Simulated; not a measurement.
Molecular dynamics on a 2×2×2 supercell (16 atoms) of MgSe (rocksalt), relaxed with r2SCAN. Forces come from r2SCAN in a PAW code: a Nosé-Hoover thermostat at fixed volume, 800 K, steps of 3 fs. Spin polarisation is off, nuclei are classical, and the run is far too short for thermal averages.

```yaml
crystal:
  lattice:
    - [0.0, 5.4725387524, 5.4725387524]
    - [5.4725387524, 0.0, 5.4725387524]
    - [5.4725387524, 5.4725387524, 0.0]
  atoms:
    - { symbol: Mg, position: [0.0, 0.0, 0.0] }
    - { symbol: Se, position: [0.25, 0.25, 0.25] }
    - { symbol: Mg, position: [0.0, 0.0, 0.5] }
    - { symbol: Se, position: [0.25, 0.25, 0.75] }
    - { symbol: Mg, position: [0.0, 0.5, 0.0] }
    - { symbol: Se, position: [0.25, 0.75, 0.25] }
    - { symbol: Mg, position: [0.0, 0.5, 0.5] }
    - { symbol: Se, position: [0.25, 0.75, 0.75] }
    - { symbol: Mg, position: [0.5, 0.0, 0.0] }
    - { symbol: Se, position: [0.75, 0.25, 0.25] }
    - { symbol: Mg, position: [0.5, 0.0, 0.5] }
    - { symbol: Se, position: [0.75, 0.25, 0.75] }
    - { symbol: Mg, position: [0.5, 0.5, 0.0] }
    - { symbol: Se, position: [0.75, 0.75, 0.25] }
    - { symbol: Mg, position: [0.5, 0.5, 0.5] }
    - { symbol: Se, position: [0.75, 0.75, 0.75] }
kpoints:
  mp_grid: { grid: [2, 2, 2] }
hamiltonian:
  xc: r2scan
scf:
  occupations: { method: fermi_dirac, width: 0.069 }
md:
  ensemble: nvt_nose_hoover
  temperature: 800
  timestep: 3.0
  n_steps: 40
  initial_velocities: maxwell_boltzmann
  seed: 6673
```

Run as `dft run input.yaml --threads 4 --pin off --max-ram 3686MiB --backend cpu --events-out ev --progress --plain --runs-dir out`. It ended after 7.6 min on 4 threads of Arm Neoverse N1, on a shared host, load about 0.8 per core; peak host memory 2.4 GiB.

```tsv
step	t (fs)	T (K)	free energy F from step 0 (meV/atom)	kinetic energy (meV/atom)	largest force (eV/Å)
0	0	800	0.0	96.9	0.00
1	3	791	1.1	95.8	0.19
2	6	764	4.4	92.6	0.38
3	9	720	9.7	87.3	0.57
4	12	663	16.7	80.3	0.76
5	15	595	25.0	72.1	0.94
6	18	521	34.1	63.1	1.09
7	21	446	43.3	54.1	1.22
8	24	375	52.1	45.4	1.31
9	27	312	59.9	37.8	1.41
10	30	262	66.1	31.8	1.54
11	33	227	70.5	27.5	1.63
12	36	208	73.0	25.3	1.68
13	39	205	73.6	24.9	1.70
14	42	216	72.5	26.1	1.67
15	45	237	70.3	28.7	1.61
16	48	264	67.3	32.0	1.55
17	51	294	64.1	35.6	1.51
18	54	324	61.1	39.3	1.46
19	57	352	58.4	42.6	1.38
20	60	377	56.1	45.7	1.29
21	63	399	54.3	48.4	1.19
22	66	420	52.8	50.9	1.22
23	69	440	51.4	53.3	1.24
24	72	459	50.2	55.7	1.24
25	75	479	49.0	58.0	1.21
26	78	497	48.1	60.2	1.22
27	81	512	47.7	62.0	1.21
28	84	521	47.8	63.2	1.17
29	87	524	48.9	63.5	1.09
```

The temperature starts at 800 K, is lowest at step 13 (205 K, 39 fs) and ends at 524 K. The thermostat hasn't had time to restore it. The atoms start on their lattice sites with kinetic energy alone, so much of it first passes into potential energy. By the last step the atoms have moved 0.18 Å in the root mean square, the drift of the whole cell taken out, 0.30 Å at most. The job's limit cut the run after 29 of 40 steps.

Positions (Å) and forces (eV/Å) at step 29:
```
Mg  -0.001   0.081   0.098    -0.050  -0.229  -0.383
Se   2.815   2.907   2.664    -0.792  -0.401   0.351
Mg   2.623   2.848   0.090     0.061  -0.650  -0.517
Se   5.631   5.514   2.733    -0.302  -0.017   0.006
Mg   2.962   0.084   2.655    -0.492  -0.234   0.542
Se   5.259   2.744   5.413     0.557   0.091   0.015
Mg   5.315   2.828   2.595     1.040  -0.239   0.216
Se   8.158   5.341   5.318     0.178   0.950   0.367
Mg  -0.077   2.697   2.532    -0.139   0.276   0.584
Se   2.757   5.492   5.605    -0.080  -0.033  -0.477
Mg   2.863   5.509   2.812    -0.159  -0.198  -0.076
Se   5.540   8.194   5.421    -0.058   0.468  -0.048
Mg   2.692   2.680   5.497    -0.254   0.029   0.203
Se   5.506   5.445   8.279     0.238  -0.076  -0.206
Mg   5.439   5.649   5.515     0.155  -0.539   0.022
Se   8.138   7.993   8.378     0.098   0.802  -0.597
```
